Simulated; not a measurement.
Theory: DFT PBE, scalar-relativistic, plane waves, PAW. Cutoff 420 eV, Γ-centred meshes of about 0.25 Å⁻¹ or finer for metals and 0.3 Å⁻¹ for insulators (2π included), Gaussian smearing. No spin polarisation.

This relaxed Mg2ZnS3 cell comes from a structure search over trial cells.

```
CELL_PARAMETERS angstrom
5.97770 -3.45034 0.00000
5.97770 3.45034 0.00000
0.00000 0.00000 6.43418
ATOMIC_POSITIONS crystal
Mg 0.16627 0.50358 0.00374
Mg 0.49642 0.83373 0.00374
Mg 0.83373 0.49642 0.50374
Mg 0.50358 0.16627 0.50374
Zn 0.83664 0.16336 0.00484
Zn 0.16336 0.83664 0.50484
S 0.15585 0.84415 0.87303
S 0.50998 0.16690 0.88732
S 0.83310 0.49002 0.88732
S 0.84415 0.15585 0.37303
S 0.16690 0.50998 0.38732
S 0.49002 0.83310 0.38732
```

Question: Is this structure dynamically stable?

Answer: As far as tested, yes. The phonons at Γ show no imaginary mode. After random moves of the atoms it relaxes back. Other q points weren't tested. The optical modes at Γ run from 78 to 335 cm⁻¹ without the long-range field that lifts LO modes in polar insulators. Mg has 4 S at 2.46–2.47 Å; around Zn lie 4 S at 2.36–2.37 Å; S on a site of symmetry m is surrounded by 2 Zn at 2.36–2.37 Å and 2 Mg at 2.46 Å; S on a site of symmetry 1 is surrounded by 1 Zn at 2.37 Å and 3 Mg at 2.46–2.47 Å.

Wall times, where recorded: PBE cell relaxation (12 atoms), 66 s on one thread; PBE phonon run, 7.1 min on 3 threads. They ran on Intel Xeon Platinum 8375C (Ice Lake). Launch command of the longer: `dft run input.yaml --threads 3 --pin off --max-ram 7680MiB --backend cpu --events-out ev --progress --plain --runs-dir out`. This isn't a like-for-like benchmark. The hosts were shared, and the program was a development build.
